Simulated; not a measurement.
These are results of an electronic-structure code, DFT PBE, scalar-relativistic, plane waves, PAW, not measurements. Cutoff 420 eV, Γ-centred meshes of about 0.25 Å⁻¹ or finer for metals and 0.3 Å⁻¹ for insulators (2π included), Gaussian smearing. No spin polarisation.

These relaxed cells of Ta₅AlB₂ both derive from the fcc lattice, more or less distorted, and differ in how Ta, Al and B are arranged on its sites.

Cell 1.

```
CELL_PARAMETERS angstrom
3.81931 0.00000 0.00000
0.00000 3.81931 0.00000
0.00000 0.00000 8.20575
ATOMIC_POSITIONS crystal
Ta 0.00000 0.50000 0.23769
Ta 0.50000 0.00000 0.23769
Ta 0.00000 0.50000 0.76231
Ta 0.50000 0.00000 0.76231
Ta 0.50000 0.50000 0.50000
Al 0.50000 0.50000 0.00000
B 0.00000 0.00000 0.50000
B 0.00000 0.00000 0.00000
```

Cell 2.

```
CELL_PARAMETERS angstrom
5.80682 0.00000 0.00000
0.00000 5.80682 0.00000
0.00000 0.00000 3.53420
ATOMIC_POSITIONS crystal
Ta 0.25421 0.25421 0.50000
Ta 0.74579 0.74579 0.50000
Ta 0.74579 0.25421 0.50000
Ta 0.25421 0.74579 0.50000
Ta 0.00000 0.00000 0.00000
Al 0.50000 0.50000 0.00000
B 0.50000 0.00000 0.00000
B 0.00000 0.50000 0.00000
```

Problem. Which ordering is lower in energy, and by how much?

Solution. Cell 2 (P4/mmm) is lower; cell 1 (P4/mmm) lies 19 meV/atom higher. Cell 2, 14.9 Å³/atom, no gap on its mesh: around Ta on a site of symmetry m2m lie 2 Al at 2.68 Å, 4 B at 2.71 Å, 6 Ta at 2.74–2.95 Å and 2 Ta at 3.53 Å; Ta on a site of symmetry 4/mmm is surrounded by 8 Ta at 2.74 Å, 4 B at 2.90 Å and 2 Ta at 3.53 Å; Al is surrounded by 8 Ta at 2.68 Å and 4 B at 2.90 Å; around B lie 8 Ta at 2.71 Å, 2 Al at 2.90 Å and 2 Ta at 2.90 Å. Cell 1, 15.0 Å³/atom, no gap on its mesh: Ta on a site of symmetry 2mm is surrounded by 4 Ta at 2.70 Å, 2 Al at 2.73 Å, 4 B at 2.73–2.88 Å and 2 Ta at 2.88 Å; around Ta on a site of symmetry 4/mmm lie 4 B at 2.70 Å and 8 Ta at 2.88 Å; Al has 4 B at 2.70 Å and 8 Ta at 2.73 Å; B on its first site is surrounded by 4 Ta at 2.70 Å and 8 Ta at 2.88 Å; 1 more site not described. Another cell of the search lies lower still, by 275 meV/atom.

For metals, differences of a few meV/atom aren't resolved. Spin–orbit coupling, which can matter for Ta, is left out. Cells relaxed within their symmetry can be saddle points. Other orderings may lie lower.

Time and hardware: 3 of the runs behind this (PBE cell relaxation; inputs of 8 atoms) took 46 s to 1.7 min of wall time each, on one thread of Intel Xeon 6975P-C (Granite Rapids). Launch command: `dft run input.yaml --threads 1 --pin off --max-ram 2560MiB --backend cpu --events-out ev --progress --plain --runs-dir out`. The hosts were shared, so the times are rough. The program was a development build.
